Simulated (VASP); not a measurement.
The system is CuF2.

```
Cu F
1.0
     5.18789    0.00000    0.00000
     0.00000    3.18028    0.00000
    -0.00255    0.00000    3.65801
Cu F
2 4
Direct
  0.00000 0.00000 0.00000
  0.50000 0.50000 0.00000
  0.68790 0.00000 0.28890
  0.18790 0.50000 0.28890
  0.31210 0.00000 0.71110
  0.81210 0.50000 0.71110
```

The cell comes from a database or a generator and needn't be the stable form of this composition.

Base run:

```yaml
Program: VASP 6.6.1
Functional: PBEsol
Potentials_or_basis: VASP PAW PBE potentials, release 64 (Cu, F)
Cutoff: 520 eV
k_mesh: 4 × 6 × 5
Occupations: gaussian, width 0.05 eV
Spin: collinear spin, antiferromagnetic start
Starting_moments: "[0.6, -0.6, 0.0, 0.0, 0.0, 0.0] μB"
Hubbard_terms: Cu d U = 8 eV
```

Its results: band gap on the k mesh 3.20 eV; pressure -1.8 GPa; net moment 0.00 μB per cell; site moments Cu +0.87, -0.87; F +0.01, -0.01 μB; largest force 2.113 eV/Å.

The run is repeated on the same cell with these changes: hubbard terms from Cu d U = 8 eV to Cu d U = 2 eV; further incar settings from ALGO = Fast; EDIFF = 1e-06; NBANDS = 38 to ALGO = Normal; EDIFF = 1e-06. What comes out?

Band gap on the k mesh 0.63 eV; pressure 1.5 GPa; net moment 0.00 μB per cell; site moments Cu +0.73, -0.73; F +0.03, -0.03 μB; largest force 1.809 eV/Å.

Caveats: the PAW data sets were made with another functional, which shifts forces and pressure a little; an odd mesh through Γ misses points on the zone boundary, where band edges often lie.

Not every run made on this cell is shown here.

Of two timed runs behind this (PBEsol+U single point; inputs of 6 atoms), the shorter took 84 s of wall time and the longer 2.4 min, on one MPI rank of Intel Xeon 6975P-C (Granite Rapids). Launch command: `mpirun -np 1 vasp_std > vasp.out`. The hosts were shared, so the times are rough.
